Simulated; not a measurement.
**TaO₂: frozen-core PAW against all-electron methods**

```
Ta O
1.0
     2.97657    0.00000    0.00000
    -1.48829    2.57779    0.00000
     0.00000    0.00000    6.14218
Ta O
1 2
Cartesian
  0.0000 0.0000 0.0000
  0.0000 1.7185 1.1808
  0.0000 1.7185 4.9614
```

Atom numbers follow the list: Ta1, O2, O3.

The structure comes from a relaxation in the same program, started in the MoS2 1H type, and has space group P-6m2. Whether it is a known phase or the ground state wasn't checked.

Spin polarisation is left out, and whether a magnetic state lies lower isn't shown here.

No spin–orbit coupling, which matters for the heavy atoms here.

Levels of theory: DFT, PBE, PAW with the program's default frozen-core files, scalar-relativistic; DFT, PBE, all-electron PAW with datasets made for the crystal, scalar-relativistic; DFT, PBE, all-electron LAPW, scalar-relativistic.

For PAW: a Γ-centred 15×15×7 k mesh, Fermi–Dirac smearing of 0.03 eV, cutoff 420 eV, no spin polarisation. The crystal-made all-electron datasets (AE datasets) take a cutoff of 500 eV at this cell. LAPW targets a basis error of 0.5 meV/atom. The runs share mesh, smearing and spin set-up. Plane-wave (PAW) pressures include the program's estimate of the Pulay term.

Stress and pressure are positive in compression.

No spin–orbit coupling: at heavy atoms the gradients can be off by tens of per cent for that reason.

In a metal, gradients converge slowly with the k mesh: the values move by tens of per cent from one mesh to another, at times in sign, so only the comparison on one mesh counts.

Levels count from the Fermi level.

| quantity | PAW | AE datasets | LAPW |
| --- | --- | --- | --- |
| pressure (GPa) | -0.01 | 0.12 | 0.12 |
| highest filled level at Γ (eV) | -2.068 | -2.071 | -2.071 |
| lowest empty level at Γ (eV) | 1.704 | 1.704 | 1.704 |
| highest filled level at A (eV) | -2.429 | -2.432 | -2.432 |
| lowest empty level at A (eV) | 1.960 | 1.960 | 1.960 |
| highest filled level at H (eV) | -0.033 | -0.031 | -0.031 |
| lowest empty level at H (eV) | 2.714 | 2.716 | 2.716 |
| field gradient Vzz at Ta1 (10²¹ V/m²) | 9.25 | 8.81 | – |
| field gradient Vzz at O2 (10²¹ V/m²) | -4.32 | -4.28 | – |

PAW's pressure differs from the LAPW value by -0.14 GPa.

Time and hardware: 3 timed runs behind this (inputs of 3 atoms) took 57 s to 4.5 min of wall time each, on one thread of AMD EPYC 7R43 (Zen 3). Launch command: `dft run input.yaml --threads 1 --pin off --max-ram 3072MiB --backend cpu --events-out ev --progress --plain --runs-dir out`. The hosts were shared, so the times are rough. The program was a development build.
